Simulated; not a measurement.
## SiBi2Te5: competing structures

These are results of DFT PBE, scalar-relativistic, plane waves, PAW, not measurements. All cells share a 420 eV cutoff and Γ-centred k meshes spaced at most about 0.3 Å⁻¹ (about 0.25 or finer for metals, 2π included). No spin polarisation.

Formation energies are uncorrected and refer to the elements' standard structures at the same level.

Temperature and zero-point effects are left out. Larger cells and other orderings weren't all tried, so the list isn't exhaustive. No dispersion correction is applied, so the spacing and binding between layers, chains or molecules are poorly described (P4mm), and this can change margins and order among such cells. These runs have no spin–orbit coupling, which can matter for Bi and Te. The zero gap of P4mm may come from the functional, which often closes small gaps. The reference form of Te is held partly by dispersion forces, which this level lacks.

Invented guesses were relaxed alike, and ends that match in structure were merged. ΔE counts from the first row. Coordination counts Te atoms around Bi and Si (those within 1.25 times the shortest such distance or 1.15 times the sum of covalent radii, 1.27 where that leaves under three; a plus sign parts nearer from farther groups). The ends were matched against large subsets of the Crystallography Open Database and the Materials Project, so a missing match doesn't prove that a structure is unreported.

```json
{"#": "1", "reached from": "Sr2H5Rh type (I4mm)", "type and space group": "I4mm (No. 107)", "atoms": "8", "Å³/atom": "34.1", "coordination": "Si 5, Bi 4", "ΔE (meV/atom)": "0", "gap on mesh (eV)": "0.00", "in databases": "no match"}
{"#": "2", "reached from": "random cell", "type and space group": "P4mm (No. 99)", "atoms": "8", "Å³/atom": "47.1", "coordination": "Si 1+4, Bi 4", "ΔE (meV/atom)": "19", "gap on mesh (eV)": "0.00", "in databases": "no match"}
{"#": "3", "reached from": "random cell", "type and space group": "Cmmm (No. 65)", "atoms": "8", "Å³/atom": "39.1", "coordination": "Si 4, Bi 4", "ΔE (meV/atom)": "122", "gap on mesh (eV)": "0.00", "in databases": "no match"}
```

The lowest: Space group I4mm (No. 107), tetragonal, a = 8.021 Å, c = 8.470 Å. Si has 5 Te at 2.63–2.73 Å; Bi has 4 Te at 3.15 Å; Te on a site of symmetry m is surrounded by 1 Si at 2.73 Å, 2 Bi at 3.15 Å and 1 Te at 3.17 Å; around Te on a site of symmetry 4mm lie 1 Si at 2.63 Å and 4 Te at 3.17 Å. Its energy over the elements is +0.07 eV/atom. It can't be a ground state, since the elements alone are lower. An observed structure of this formula, if there is one, may be missing.

```
Si Bi Te
1.0
    -4.01070    4.01070    4.23496
     4.01070   -4.01070    4.23496
     4.01070    4.01070   -4.23496
Si Bi Te
1 2 5
Direct
  0.01843 0.01843 0.00000
  0.78869 0.28869 0.50000
  0.28869 0.78869 0.50000
  0.71422 0.18512 0.00000
  0.18512 0.18512 0.47090
  0.71422 0.71422 0.52910
  0.18512 0.71422 0.00000
  0.32851 0.32851 0.00000
```

The second: Space group P4mm (No. 99), tetragonal, a = 7.364 Å, c = 6.945 Å. Around Si lie 1 Te at 2.47 Å, 4 Te at 2.70 Å and 4 Bi at 3.78 Å; Bi is surrounded by 4 Te at 3.06 Å, 2 Si at 3.78 Å and 2 Te at 4.01 Å; around Te on a site of symmetry m lie 1 Si at 2.70 Å and 2 Bi at 3.06 Å; around Te on a site of symmetry 4mm lie 1 Si at 2.47 Å and 4 Bi at 4.01 Å. Counting Te atoms around Bi and Si, the first has Si 5, Bi 4 and the second has Si 1+4, Bi 4. Cells relaxed within their symmetry can be saddle points. Some types were kept out of the candidates beforehand, so the set may lack a known form.
